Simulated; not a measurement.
Wurtzite GaAs, relaxed with r2SCAN: 4 runs, each a calculation of independent-particle optics. It is hexagonal, P6_3mc (No. 186); a = 3.994 Å, c = 6.585 Å in the conventional setting, 22.75 Å³ an atom. Around Ga lie 4 As at 2.45–2.46 Å; around As lie 4 Ga at 2.45–2.46 Å. All values are calculated for a non-magnetic cell, which may be hypothetical.

```
CELL_PARAMETERS angstrom
3.99439 0.00000 0.00000
-1.99720 3.45925 0.00000
0.00000 0.00000 6.58457
ATOMIC_POSITIONS crystal
Ga 0.33333 0.66667 0.00059
Ga 0.66667 0.33333 0.50059
As 0.33333 0.66667 0.37441
As 0.66667 0.33333 0.87441
```

On meshes this coarse, single peaks can be features of the mesh. No local fields, no excitons; the zone sum runs over the cells of the mesh, and ε∞ includes the bands left out of the spectrum. Up to four peaks are listed, those above 15 % of the tallest and inside the complete range; the four can differ from row to row.

| functional | k mesh | broadening (eV) | scissors (eV) | range (eV) | direct gap on the mesh before scissors (eV) | ε∞ xx | ε∞ yy | ε∞ zz | complete up to (eV) | tallest peaks of mean ε₂ (eV) |
| --- | --- | --- | --- | --- | --- | --- | --- | --- | --- | --- |
| PBE | 6×6×4 | 0.1 | 0.00 | 0–12 | 0.47 | 13.51 | 13.51 | 13.65 | 4.7 | 3.60 |
| r2SCAN | 6×6×4 | 0.1 | 0.00 | 0–12 | 0.97 | 11.07 | 11.07 | 11.37 | 5.1 | 3.95 |
| LDA | 6×6×4 | 0.1 | 0.00 | 0–12 | 0.24 | 15.22 | 15.22 | 14.90 | 4.7 | 3.45 |
| PBE | 6×6×4 | 0.1 | 0.89 (to HSE06) | 0–12 | 0.47 | 10.80 | 10.80 | 11.01 | 5.6 | 4.45 |

Spin-orbit coupling is left out.

Time and hardware: 4 timed runs behind this (inputs of 4 atoms) took 33 to 40 s of wall time each, on 4 threads of AMD EPYC 7R13 (Zen 3). Launch command: `dft run input.yaml --threads 4 --pin off --max-ram 3686MiB --backend cpu --events-out ev --progress --plain --runs-dir out`. The hosts were shared, so the times are rough. The program was a development build.
